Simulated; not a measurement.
The elements of this relaxed trial crystal are hidden behind letters.

```
lattice vectors (Å)
   1.7352    1.0018    9.0572
  -1.7352    1.0018    9.0572
   0.0000   -2.0036    9.0572
fractional positions
X 0.0000 0.0000 0.0000
Z 0.7703 0.7703 0.7703
Z 0.2297 0.2297 0.2297
Q 0.5000 0.5000 0.5000
```

Level of theory: DFT PBE, scalar-relativistic, plane waves, PAW. Plane waves to 420 eV, an 18×18×18 mesh through Γ for the 4-atom cell and 0.10 eV Gaussian smearing; no spin polarisation.

```
Space group                                 : R-3m (No. 166)
Conventional cell                           : a = 3.470 Å, c = 27.172 Å
Volume per atom                             : 23.62 Å³
Density                                     : 9.72 g/cm³
Energy over the elements                    : −0.17 eV/atom
Gap on the 18×18×18 mesh of the 4-atom cell : 0 eV (a metal)
```

Energies are uncorrected and count from the elements' standard states at the same level.

Task: X is a p-block element of period 5, Z is a p-block element of period 6 and Q is a p-block element of period 2. Which elements are they?

Result: X = Sn, Z = Bi, Q = O, so the formula is SnBi2O. Density times volume gives a mean mass of 9.72 × 23.62/1.6605 = 138.3 u per atom, and this set has 138.2 u. Around Sn lie 6 Bi at 3.46 Å and 6 Sn at 3.47 Å; Bi is surrounded by 3 O at 2.64 Å, 3 Sn at 3.46 Å and 6 Bi at 3.47 Å; around O lie 6 Bi at 2.64 Å. Other sets within the hints have nearly the same mass, so mass alone doesn't settle it; this one was computed.

Spin–orbit coupling, which can matter for Bi, is left out. Symmetry constrained the relaxation, so the result can be a saddle point. Another cell of SnBi2O relaxed alike, in P6_3/mmc, lies 122 meV/atom lower, so this cell isn't the stable form at this level.

Wall time of the runs, where recorded: PBE single point (4 atoms), 2.8 s; PBE cell relaxation (3 runs, 4 to 8 atoms), 44 s to 5.6 min each. They ran on one thread of Intel Xeon 6975P-C (Granite Rapids). Launch command: `dft run input.yaml --threads 1 --pin off --max-ram 2560MiB --backend cpu --events-out ev --progress --plain --runs-dir out`. The times give a sense of scale, and aren't a controlled comparison. The hosts were shared with other jobs. The program was a development build.
